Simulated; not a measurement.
**CaCuO2: one geometry, two states**

An SCF can end in more than one state. Here CaCuO2, a thin slab cut from a crystal, is run from each state found earlier: which lies lowest, and what else changes?

Program: an electronic-structure code. Level of theory: DFT, r2SCAN, plane waves, PAW. These are calculated values, not measurements.

## (1) Geometry

Cell: a = 4.908 Å, b = 3.835 Å, c = 10.372 Å, α = 90.00°, β = 90.00°, γ = 90.74°. Nearest neighbours (Å): Ca1: 1 O at 2.09; Cu2: 3 O at 1.84 to 2.14; O3: 1 Ca at 2.09, 1 Cu at 2.14; O4: 2 Cu at 1.84 to 2.00.

Structure file:

```
Ca Cu O
1.0
     4.90757    0.00000    0.00000
    -0.04954    3.83431    0.00000
     0.00000    0.00000   10.37196
Ca Cu O
1 1 2
Direct
  0.19664 0.55386 0.15165
  0.67562 0.99838 0.20442
  0.38513 0.96402 0.05069
  0.68113 0.51881 0.20134
```

The states: A, Cu2 down, O3 down (collinear spin); B, no atom with a moment over 0.3 μB (no spin polarisation). Each run reads its own saved solution as saved_state.

## (2) Run from state A

Contents of input.yaml:

```yaml
crystal:
  lattice:
    - [4.907569, 0.0, 0.0]
    - [-0.049543, 3.834306, 0.0]
    - [0.0, 0.0, 10.371964]
  atoms:
    - { symbol: Ca, position: [0.196641, 0.553856, 0.151651] }
    - { symbol: Cu, position: [0.675622, 0.99838, 0.204422] }
    - { symbol: O, position: [0.385134, 0.964023, 0.050685] }
    - { symbol: O, position: [0.681131, 0.518809, 0.201336] }
kpoints:
  mp_grid: { grid: [4, 5, 1], shift: [0.5, 0.0, 0.0] }
magnetization:
  spin_polarized: true
scf:
  occupations: { method: gaussian, width: 0.086 }
  lower_state_search: "off"
  max_iter: 200
hamiltonian:
  pseudopotentials: { kind: paw }
  xc: r2scan
basis:
  ecutwfc: 500
  fft_grid_basis: typed
output:
  forces: true
  stress: true
  eigenvalues: true
  bader: true
  populations: true
  elf: true
  write_potential: true
  volumetric_format: npy
  dos:
    e_range: [-12, 8]
    de: 0.05
    projected: { site_lists: { Ca: [Ca], Cu: [Cu], O: [O] } }
    method: { smearing: { sigma: 0.1, scheme: gaussian } }
checkpoint:
  read: saved_state
```

The program printed, cut to the lines that bear on the results:

```text
Warning: RAYON_NUM_THREADS=1 ignored (pool sized by the plan → 1); use --threads N
[...]
Pseudopotentials: kind: paw
Pseudopotential: Ca, paw, valence charge 10, recommended cutoff 500 eV (meta_gga), Ca.paw
Pseudopotential: Cu, paw, valence charge 19, recommended cutoff 500 eV (meta_gga), Cu.paw
Pseudopotential: O, paw, valence charge 6, recommended cutoff 500 eV (meta_gga), O.paw
Functional definition: r2SCAN
[...]
Crystal: 4 atoms, lattice volume = 195.171 Å³
Basis set: ecut = 500 eV, 4933 PW (Γ), exchange–correlation on 144×120×320 points (64 copies of the dense FFT grid, shifted against one another)
Bands: 25, of which v1, the nominal top of the filled ones, is band 21 counted from 1 (20 counted from 0)
Symmetry: 1 space group operations
Space group: P1 (ITA 1), of the structure as read, at distance tolerance 5.8e-5 Å
k-points: 10 of 20 (time reversal used)
[...]
SCF iter   1: F=-9589.118665 eV  HF=-9588.872901 eV  |F-HF|=2.46e-1  |Δ(HF+E_count)|=         —  Δρ=6.14e-3 (↑6.14e-3 ↓2.04e-3)  dr2=5.82e-3  dr2_τ=4.18e-3  dr2_m=1.91e-2  M=-1.000 μB ∫|m|=1.184 μB  β_m=0.30  ethr=1.42e-5  ⟨swp⟩=2.1  Hψ=3870  notcnv=0
[...]
spin=Collinear: Resta preconditioning applied to the charge; magnetization (m = ρ↑ − ρ↓) channel mixes plain (no charge-response kernel on spin).
[...]
SCF iter  11: F=-9589.131162 eV  HF=-9589.131162 eV  |F-HF|=4.48e-9  |Δ(HF+E_count)|=  2.51e-10  Δρ=1.59e-6 (↑1.59e-6 ↓5.16e-7)  dr2=6.53e-9  dr2_τ=6.57e-11  dr2_m=1.03e-9  M=-1.000 μB ∫|m|=1.171 μB  ethr=2.42e-10  ⟨swp⟩=6.8  Hψ=3272  notcnv=0
[...]
WARN: The output density's exchange-correlation potential varies sharply where the density is thin. Do not read a vacuum level from v_tot or v_xc, or from such a field of the output density. On a cell that repeats whose density bears no net charge and no dipole along the vacuum's axis use [...]
SCF converged after 11 iterations
Magnetization: -1.0000 μB (20.0000 up, 21.0000 down)
Absolute magnetization: 1.1694 μB (∫|ρ↑−ρ↓|, with the PAW one-centre terms)
Spin contamination: 0.0124 ħ² per cell (⟨S²⟩ above its minimum at these occupations)
Per-site moments (μB) at R_I (Å): [(0.007375986808835996, 0.8641442060798149), (-0.3513906267242871, 0.758918265194955), (-0.48889260445386074, 0.8641442060798149), (-0.0962603505235209, 0.758918265194955)]
Free energy (F): -9589.131162 eV
[...]
E sigma→0 (E₀):  -9589.131162 eV
Fermi energy:    -1.439536 eV
[...]
--- Forces (eV/Å), atoms counted from 1 ---
  atom   1  Ca     0.37498521    -1.50945712    -0.95038295
  atom   2  Cu    -1.04456454     0.91275231    -1.52413766
  atom   3  O     -0.10150379     1.36445608     1.69560321
  atom   4  O      0.77107433    -0.76772128     0.77888825
[...]
--- Stress (GPa, compression-positive) ---
       -3.938126       0.733092      -0.056538
        0.733089      -3.901052      -1.087602
       -0.056527      -1.087600      -1.868532
  P = ⅓ Tr σ = -3.2359 GPa (-32.359 kbar)
--- Band table (eV; the first three rows and the last of 20) ---
[... band rows left out ...]
[...]
--- Löwdin populations: 4 sites ---
  site symbol       q [e]    m [muB]
     0     Ca      8.2624     0.0087
     1     Cu     18.1483    -0.3101
     2      O      6.9735    -0.5896
     3      O      7.1384    -0.1181
  spilling = 0.011643 (of n_electrons = 41.000000)
--- Bader charges: 4 sites ---
  site symbol  charge [e]  shift [e]    m [muB]
     0     Ca      1.5562     0.0001     0.0146
     1     Cu      0.7528     0.0041    -0.3707
     2      O     -1.0487     0.0001    -0.5410
     3      O     -1.2602     0.0039    -0.1029
  estimated error of the sums over rays = 2.9e-4 e
```

Run time: 2.2 min. Hardware: 1 thread of an x86-64 CPU, shared host; peak memory 0.83 GiB.

## (3) What state A looks like

States per cell by energy window, from dos.tsv and pdos.tsv (Gaussian smearing of 0.1 eV; eV from the Fermi level):

```csv
from,to,total,up,down,Cu s,Cu d,O p
-7.0,-6.0,0.08,0.00,0.08,0.01,0.02,0.04
-6.0,-5.0,0.72,0.40,0.32,0.08,0.19,0.43
-5.0,-4.0,1.27,0.55,0.73,0.04,0.38,0.81
-4.0,-3.0,4.36,1.71,2.65,0.06,1.81,2.36
-3.0,-2.0,5.22,2.55,2.68,0.12,3.90,1.10
-2.0,-1.0,5.58,2.37,3.21,0.18,2.12,2.99
-1.0,0.0,3.75,2.42,1.33,0.04,1.00,2.53
0.0,1.0,0.98,0.98,0.00,0.03,0.29,0.56
1.0,2.0,0.22,0.12,0.10,0.06,0.02,0.04
2.0,3.0,1.00,0.48,0.52,0.20,0.05,0.15
3.0,4.0,1.18,0.53,0.65,0.17,0.04,0.12
```

On the mesh the valence top lies at -0.35 eV and the conduction bottom at 0.35 eV on this scale.

By element, from the tables in the log (a charge is positive for electrons lost): Löwdin charges also hold the electrons that the projection spills.

```csv
element,atoms,Bader charge (e),Bader volume (Å³),Löwdin charge (e),"Bader moment, size (μB)"
Ca,1,+1.56,15.9,+1.74,0.01
Cu,1,+0.75,20.8,+0.85,0.37
O,2,-1.26 to -1.05,19.6 to 21.9,-1.14 to -0.97,0.10 to 0.54
```

The Löwdin projection spills 1.2 % of the electrons and depends on the orbitals chosen; where it disagrees with Bader's partition, neither is an observable.

The main site moments: Cu2 down, O3 down.

## (4) State B: the run

Edit input.yaml of step 2 so:

```diff
@@ -13,3 +13,3 @@
 magnetization:
-  spin_polarized: true
+  spin_polarized: false
 scf:
```

The program printed, cut to the lines that bear on the results:

```text
Warning: RAYON_NUM_THREADS=1 ignored (pool sized by the plan → 1); use --threads N
[...]
[... 5 set-up lines as earlier in the session ...]
[...]
Crystal: 4 atoms, lattice volume = 195.171 Å³
Basis set: ecut = 500 eV, 4933 PW (Γ), exchange–correlation on 144×120×320 points (64 copies of the dense FFT grid, shifted against one another)
Bands: 25, of which v1, the nominal top of the filled ones, is band 21 counted from 1 (20 counted from 0)
[... 2 set-up lines as earlier in the session ...]
k-points: 10 of 20 (time reversal used)
[...]
WARN: The output density's exchange-correlation potential varies sharply where the density is thin. Do not read a vacuum level from v_tot or v_xc, or from such a field of the output density. On a cell that repeats whose density bears no net charge and no dipole along the vacuum's axis use [...]
SCF converged after 12 iterations
Free energy (F): -9588.854308 eV
[...]
E sigma→0 (E₀):  -9588.840782 eV
Entropy (-TS):   -0.027052 eV (-6.763 meV/atom)
Fermi energy:    -1.575412 eV
[...]
--- Forces (eV/Å), atoms counted from 1 ---
  atom   1  Ca     0.49473008    -1.42951697    -1.13469645
  atom   2  Cu    -1.13953529     0.89177484    -1.73119905
  atom   3  O     -0.01559298     1.34839907     2.08726364
  atom   4  O      0.66037770    -0.81071346     0.77860479
[...]
--- Stress (GPa, compression-positive) ---
       -4.000613       0.562785      -0.219870
        0.562785      -3.902545      -1.101446
       -0.219869      -1.101447      -2.316722
  P = ⅓ Tr σ = -3.4066 GPa (-34.066 kbar)
--- Band table (eV; the first three rows and the last of 10) ---
[... band rows left out ...]
[...]
--- Löwdin populations: 4 sites ---
  site symbol       q [e]
     0     Ca      8.2665
     1     Cu     18.1327
     2      O      7.0109
     3      O      7.1064
  spilling = 0.011792 (of n_electrons = 41.000000)
--- Bader charges: 4 sites ---
  site symbol  charge [e]  shift [e]
     0     Ca      1.5505     0.0001
     1     Cu      0.7678     0.0042
     2      O     -1.0933     0.0001
     3      O     -1.2251     0.0039
  estimated error of the sums over rays = 3.0e-4 e
```

Wall time 87 s (1 thread of an x86-64 CPU, shared host); peak memory 0.77 GiB.

## (5) What state B looks like

Counts of states in windows (eV from the Fermi level; Gaussian smearing of 0.1 eV), total and projected:

```csv
from,to,total,Cu s,Cu d,O p
-6.0,-5.0,0.80,0.09,0.21,0.48
-5.0,-4.0,1.19,0.03,0.33,0.77
-4.0,-3.0,3.56,0.00,1.45,2.00
-3.0,-2.0,5.71,0.19,3.98,1.42
-2.0,-1.0,3.76,0.15,2.18,1.27
-1.0,0.0,5.81,0.04,1.23,4.23
0.0,1.0,1.15,0.05,0.35,0.69
1.0,2.0,0.20,0.06,0.01,0.02
2.0,3.0,0.98,0.21,0.05,0.15
3.0,4.0,1.06,0.13,0.04,0.11
4.0,5.0,1.68,0.27,0.04,0.15
```

By element, from the tables in the log (a charge is positive for electrons lost): Löwdin charges also hold the electrons that the projection spills.

```csv
element,atoms,Bader charge (e),Bader volume (Å³),Löwdin charge (e)
Ca,1,+1.55,16.0,+1.73
Cu,1,+0.77,20.6,+0.87
O,2,-1.23 to -1.09,19.4 to 22.4,-1.11 to -1.01
```

The Löwdin projection spills 1.2 % of the electrons and depends on the orbitals chosen; where it disagrees with Bader's partition, neither is an observable.

## (6) Results

```csv
state,free energy (meV/atom),largest site moment (μB),size of the net moment (μB/cell),gap (eV),pressure (GPa),largest force (eV/Å),SCF cycles
A,0.0,0.49,1.00,0.70,-3.2,2.18,11
B,69.2,–,–,metal,-3.4,2.48,12
```

State A wins by 69.2 meV per atom over B. They differ in kind: A is gapped, B is a metal. The atoms are far from rest (forces to 2.5 eV/Å), so order and character hold for this geometry alone. Not all runs allow spin: where it is off, the gap in energy is mostly the cost of forbidding moments, not two ends of one search.

Keep in mind: an odd count of electrons without spin polarisation forces a partly filled band; a 3d oxide or halide that comes out metallic without a U or exact exchange, which may be an insulator in nature; the exchange-correlation potential is rough where the density is thin; stress is the mean over slab and vacuum; the k mesh is coarse for a cell without a gap.

These are semilocal Kohn-Sham gaps, which aren't the measured quantity. Such gaps usually fall short of the measured ones.
